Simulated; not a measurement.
Level of theory: DFT PBE, scalar-relativistic, plane waves, PAW. All cells share a 420 eV cutoff and Γ-centred k meshes spaced at most about 0.3 Å⁻¹ (about 0.25 or finer for metals, 2π included). Collinear spin in cells that started with moments and kept them past the coarse steps, no spin elsewhere.

These are static total energies at zero pressure. All come from trial cells, and lower structures may exist.

Question: Order these relaxed structures of Al4Ir by energy, lowest first, with the energy over the lowest of them.
A.

```
CELL_PARAMETERS angstrom
7.65372 0.00000 0.00000
-3.82686 6.62832 0.00000
0.00000 0.00000 5.26789
ATOMIC_POSITIONS crystal
Al 0.50000 0.50000 0.50000
Al 0.50000 0.00000 0.50000
Al 0.00000 0.50000 0.50000
Al 0.50000 0.50000 0.00000
Al 0.50000 0.00000 0.00000
Al 0.00000 0.50000 0.00000
Al 0.33333 0.66667 0.75000
Al 0.66667 0.33333 0.25000
Ir 0.33333 0.66667 0.25000
Ir 0.66667 0.33333 0.75000
```

B.

```
CELL_PARAMETERS angstrom
2.90547 0.00000 0.00000
0.00000 2.90547 0.00000
0.00000 0.00000 9.76729
ATOMIC_POSITIONS crystal
Al 0.00000 0.00000 0.16363
Al 0.00000 0.00000 0.83637
Al 0.50000 0.50000 0.36449
Al 0.50000 0.50000 0.63551
Ir 0.50000 0.50000 0.00000
```

C.

```
CELL_PARAMETERS angstrom
-2.35244 2.65327 3.47844
2.35244 -2.65327 3.47844
2.35244 2.65327 -3.47844
ATOMIC_POSITIONS crystal
Al 0.57425 0.32214 0.25211
Al 0.07002 0.32214 0.74789
Al 0.42575 0.67786 0.74789
Al 0.92998 0.67786 0.25211
Ir 0.00000 0.00000 0.00000
```

D.

```
CELL_PARAMETERS angstrom
-2.88349 2.88349 2.88349
2.88349 -2.88349 2.88349
2.88349 2.88349 -2.88349
ATOMIC_POSITIONS crystal
Al 0.00000 0.00000 0.50000
Al 0.50000 0.00000 0.00000
Al 0.50000 0.50000 0.50000
Al 0.00000 0.50000 0.00000
Ir 0.00000 0.00000 0.00000
```

Answer: B (0 meV/atom), D (86 meV/atom), A (181 meV/atom), C (301 meV/atom). Forms: B P4/mmm; D Im-3m; A P6_3/mmc; C Immm. Counting all near atoms (those within 1.25 times the shortest distance at each site; a plus sign parts nearer from farther groups; a slash parts the counts of unlike sites): B has Al 9/12+1, Ir 8+4; D has Al 2+6, Ir 8; A has Al 6/8, Ir 8; C has Al 6+2, Ir 4+8.

Spin–orbit coupling, which can matter for Ir, is left out. With atoms moved at random, P6_3/mmc came back. Other cells relaxed within their symmetry can be saddle points. Some types were kept out of the candidates beforehand, so the set may lack a known form.

Run times: 4 of the runs behind this (PBE cell relaxation; inputs of 5 to 10 atoms) took 42 to 79 s of wall time each, on one thread of Arm Neoverse V1. Launch command: `dft run input.yaml --threads 1 --pin off --max-ram 2560MiB --backend cpu --events-out ev --progress --plain --runs-dir out`. The hosts were shared with other jobs. The program was a development build.
